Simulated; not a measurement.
# 5 guesses for HfC2 and where they end

Level of theory: DFT PBE, scalar-relativistic, plane waves, PAW. Settings: cutoff 420 eV, Γ-centred meshes spaced at most about 0.3 Å⁻¹, and about 0.25 Å⁻¹ or finer for metals (2π included), Gaussian smearing. No spin polarisation in the final relaxations.

Each guess was relaxed in cell and atoms at zero pressure, within the symmetry of its start. These are static total energies at zero pressure. Coordination counts C atoms around Hf (those within 1.25 times the shortest such distance or 1.15 times the sum of covalent radii, 1.27 where that leaves under three; a plus sign parts nearer from farther groups).

```tsv
guess	made from	start group	V start (Å³/atom)	end group	V end (Å³/atom)	coordination at the end	gap on mesh (eV)	E over the lowest end (meV/atom)
1	random cell	P6/mmm	15.3	?	?	?	?	?
2	ScSi2 type	P6/mmm	13.9	P6/mmm (AlB2)	9.7	Hf 12	0	90
3	GdAg2 type	I4/mmm	14.4	I4/mmm (MoSi2 (C11b))	10.1	Hf 2+8	0	581
4	Ag2Te type	I4/mmm	15.0	I4/mmm	10.6	Hf 8	0	0
5	random cell	Fm-3m	18.2	Fm-3m (fluorite)	12.5	Hf 8	0	489
```

Guess 1 as it starts:

```cif
data_structure
_symmetry_space_group_name_H-M 'P 1'
_symmetry_Int_Tables_number 1
_cell_length_a 3.0036
_cell_length_b 3.0036
_cell_length_c 5.8603
_cell_angle_alpha 90.000
_cell_angle_beta 90.000
_cell_angle_gamma 120.000
_cell_volume 45.79
loop_
_atom_site_label
_atom_site_type_symbol
_atom_site_fract_x
_atom_site_fract_y
_atom_site_fract_z
_atom_site_occupancy
Hf1 Hf 0.00000 0.00000 0.50000 1
C1 C 0.00000 0.00000 0.89353 1
C2 C 0.00000 0.00000 0.10647 1
```

Task: Predict the end of this guess and its energy over the lowest end.

Result: It ends in space group P6/mmm (No. 191), with a = 3.485 Å, c = 5.612 Å, 19.7 Å³/atom and no gap. It lies 0.62 eV/atom over the lowest end, above guess 3 and so the highest of the set. Counting C atoms around Hf, this end has Hf 2 and the lowest (guess 4) has Hf 8. This end holds C–C pairs (shortest 1.26 Å); the lowest (guess 4) holds C–C chains (shortest 1.57 Å).

Space group P6/mmm (No. 191). a = 3.485 Å, b = 3.485 Å, c = 5.612 Å, α = 90.00°, β = 90.00°, γ = 120.00°
```csv
atom,site,symmetry,x,y,z
Hf,1b,6/mmm,0.0000,0.0000,0.5000
C,2e,6mm,0.0000,0.0000,0.8878
```

The zero of energy is the elements' standard structures at the same level; no fitted shifts are applied.

Task: Is the lowest end bound against the elements?

Result: No: its formation energy is +0.77 eV/atom. The separate elements lie lower, so it is unstable against them.

Spin–orbit coupling, which can matter for Hf, is left out. The reference form of C is held partly by dispersion forces, which this level lacks. Cells relaxed within their symmetry can be saddle points. A lower structure may well exist outside this small set. Some candidate types were left out of the draw beforehand, so a known form may be missing.

Hafnium's coordination alone does not order these energies: the lowest end and the fluorite end both have eight carbons around Hf, yet lie 489 meV/atom apart. The difference probably lies in the carbon bonding. Fluorite keeps its carbons apart as isolated anions, which would need more electrons than Hf, with four valence electrons, can supply. Linking carbon into chains lowers that demand, and the 1.57 Å contact is close to a single bond. The missing gap shows that such ionic counting is only approximate.

Guess 1 errs the other way. Its 1.26 Å pairs have strong, acetylide-like multiple bonds, but Hf keeps only two carbon neighbours, so much of the Hf d–C p bonding that holds hafnium carbides together is probably lost.

The positive formation energy fits the known chemistry, in which rocksalt HfC is the stable carbide and excess carbon separates as graphite. Against that mixture, the lowest end would be more unstable still than against the elements.

Run times: 5 of the runs behind this (PBE cell relaxation; inputs of 3 atoms) needed 63 s to 7.6 min of wall time each (median 2.9 min), on one thread of Intel Xeon at 2.5 GHz (Skylake/Cascade Lake). Launch command: `dft run input.yaml --threads 1 --pin off --max-ram 2560MiB --backend cpu --events-out ev --progress --plain --runs-dir out`. The hosts were shared, so the times are rough. The program was a development build.
